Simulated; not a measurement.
## LaN: band gap and direct gap as volume per atom varies

Results calculated with an electronic-structure code, not measured. Plane-wave density functional theory, PAW datasets, Gaussian smearing 0.05 eV: Kohn-Sham gaps of one periodic cell over its k-point mesh and, where one was run, its band path; band edges are those on the mesh.

Cell of the first row (space group F-43m, No. 216):
```
LaN
1.0
      0.0000     2.7645     2.7645
      2.7645     0.0000     2.7645
      2.7645     2.7645     0.0000
La N
1 1
Direct
  0.00000 0.00000 0.00000
  0.25000 0.25000 0.25000
```

Settings of every row: paw set soft_2; functional r2SCAN; spin treatment none; moment partition spheres; spin axis none; wave cutoff 500 eV; k mesh 8x8x8; SCF start atoms; lower state search light; symmetry use detected.

Atom first moment, atom hubbard u: 0 on all atoms.

Limits: no spin-orbit coupling, which shifts bands and narrows gaps of heavy elements; semilocal functionals tend to give too small a gap; the cell comes from a prototype or a list of computed structures and needn't be the stable phase.

| row | volume per atom (Å³) | band gap (eV) | direct gap (eV) |
| --- | --- | --- | --- |
| 1 | 21.127 | ? | ? |
| 2 | 21.568 | 1.524 | 2.543 |
| 3 | 22.008 | 1.51 | 2.509 |
| 4 | 22.076 | 1.508 | 2.504 |
| 5 | 22.175 | 1.505 | 2.497 |
| 6 | 22.448 | 1.496 | 2.477 |
| 7 | 22.888 | 1.48 | 2.446 |
| 8 | 23.548 | 1.455 | 2.401 |

Question: what band gap and direct gap should row 1 give?

Worked fit of band gap. Take t = volume per atom − 22, in Å³. The shown rows have t = -0.432, 0.008, 0.076, 0.175, 0.448, 0.888, 1.548. Least squares give band gap = 1.5105 − 0.03201 × t − 0.00251 × t² eV; a straight line predicts inner rows, each left out in turn, worse (root mean square 0.00087 against 0.00028 eV). All shown rows lie on it to the printed digit. The withheld row has t = -0.873, so the fit gives 1.5105 − 0.03201 × (-0.873) − 0.00251 × (-0.873)² = 1.537 eV.

The calculation gave 1.536 eV. The fit lies 0.001 eV (1.2 % of the column's range) above it, one unit of the last digit. This row lies beyond the range of the fit.

Worked fit of direct gap. Take t = volume per atom − 22, in Å³. The shown rows have t = -0.432, 0.008, 0.076, 0.175, 0.448, 0.888, 1.548. Least squares give direct gap = 2.5099 − 0.07488 × t + 0.00297 × t² eV; a straight line predicts inner rows, each left out in turn, worse (root mean square 0.00089 against 0.00028 eV). All shown rows lie on it to the printed digit. The withheld row has t = -0.873, so the fit gives 2.5099 − 0.07488 × (-0.873) + 0.00297 × (-0.873)² = 2.578 eV.

The calculation gave 2.579 eV. The fit lies 0.001 eV (0.56 % of the column's range) below it, one unit of the last digit. This row lies beyond the range of the fit.

Run times: 8 timed runs behind this (r2SCAN single point; inputs of 2 atoms) took 2.5 to 3.3 s of wall time each (median 2.5 s), on 2 threads of Arm Neoverse V1. Launch command: `dft run input.yaml --threads 2 --pin off --max-ram 2662MiB --backend cpu --events-out ev --progress --plain --runs-dir out`. The hosts were shared, and the program was a development build.
